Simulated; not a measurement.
Method: DFT PBE, scalar-relativistic, plane waves, PAW. Several structures of Ta₃BiO₃ were relaxed, and the powder pattern of one of them was computed from 10° to 70° in 2θ (λ = 1.5406 Å; lines under 1 % are left out).

Cu Kα1 powder pattern (kinematic, no thermal factors).
```json
{"2θ (°)": "17.56", "relative intensity": "26"}
{"2θ (°)": "25.94", "relative intensity": "56"}
{"2θ (°)": "26.47", "relative intensity": "37"}
{"2θ (°)": "30.20", "relative intensity": "90"}
{"2θ (°)": "34.73", "relative intensity": "100"}
{"2θ (°)": "35.89", "relative intensity": "26"}
{"2θ (°)": "36.29", "relative intensity": "62"}
{"2θ (°)": "39.17", "relative intensity": "8"}
{"2θ (°)": "43.57", "relative intensity": "59"}
{"2θ (°)": "44.20", "relative intensity": "32"}
{"2θ (°)": "44.87", "relative intensity": "6"}
{"2θ (°)": "49.94", "relative intensity": "43"}
{"2θ (°)": "50.55", "relative intensity": "3"}
{"2θ (°)": "50.80", "relative intensity": "6"}
{"2θ (°)": "51.71", "relative intensity": "13"}
{"2θ (°)": "53.34", "relative intensity": "6"}
{"2θ (°)": "54.51", "relative intensity": "3"}
{"2θ (°)": "57.12", "relative intensity": "13"}
{"2θ (°)": "57.40", "relative intensity": "18"}
{"2θ (°)": "57.96", "relative intensity": "14"}
{"2θ (°)": "59.47", "relative intensity": "28"}
{"2θ (°)": "60.56", "relative intensity": "6"}
{"2θ (°)": "63.28", "relative intensity": "26"}
{"2θ (°)": "64.59", "relative intensity": "4"}
{"2θ (°)": "66.27", "relative intensity": "5"}
{"2θ (°)": "68.40", "relative intensity": "32"}
{"2θ (°)": "69.37", "relative intensity": "7"}
```

Question: Which structure gives it?
A. Space group P4mm (No. 99), tetragonal, a = 3.650 Å, c = 10.093 Å. Around Ta on its first site lie 1 O at 2.36 Å, 4 Ta at 2.79 Å and 4 Bi at 3.21 Å; Bi is surrounded by 1 Ta at 2.98 Å, 4 Ta at 3.21 Å, 4 Bi at 3.65 Å and 4 O at 3.83 Å; O on a site of symmetry 2mm is surrounded by 2 Ta at 1.91 Å, 4 O at 2.58 Å, 2 O at 3.06 Å, 4 O at 3.65 Å and 2 Bi at 3.83 Å; 3 more sites not described.
B. Space group Cm (No. 8), monoclinic, a = 7.981 Å, b = 6.294 Å, c = 5.727 Å, β = 121.4°. Ta on a site of symmetry m has 1 O at 1.97 Å, 2 O at 2.13 Å, 2 Ta at 2.86 Å, 2 Ta at 3.05 Å, 1 Bi at 3.13 Å and 2 Bi at 3.42 Å; around Bi lie 2 Ta at 2.87 Å, 3 Ta at 3.05–3.13 Å, 7 O at 3.27–3.56 Å and 2 Ta at 3.42 Å; around O on a site of symmetry 1 lie 3 Ta at 1.97–2.13 Å, 2 O at 2.80–2.82 Å, 1 O at 3.03 Å, 2 Bi at 3.27–3.44 Å and 1 Ta at 3.46 Å; 2 more sites not described.
C. Space group P1 (No. 1), triclinic, a = 5.101 Å, b = 5.156 Å, c = 5.388 Å, α = 63.1°, β = 70.1°, γ = 67.6°. Ta on its first site has 3 O at 2.08–2.12 Å, 1 Ta at 2.83 Å, 3 Ta at 3.04–3.07 Å and 3 Bi at 3.05–3.20 Å; Bi is surrounded by 8 Ta at 2.91–3.31 Å and 8 O at 2.92–3.33 Å; O on its first site is surrounded by 3 Ta at 2.01–2.08 Å, 2 O at 2.57–2.64 Å, 1 Bi at 2.92 Å, 1 Bi at 3.10 Å and 1 Bi at 3.33 Å; 4 more sites not described.

Answer: A. Its strongest line, at 2θ = 34.73°, has d = λ/(2 sin θ) = 2.581 Å and is the (1 1 0) reflection of the conventional P4mm cell with a = 3.650 Å, c = 10.093 Å. The others have their strongest lines at 33.8° (B); 35.6° (C).

The cells needn't be stable.
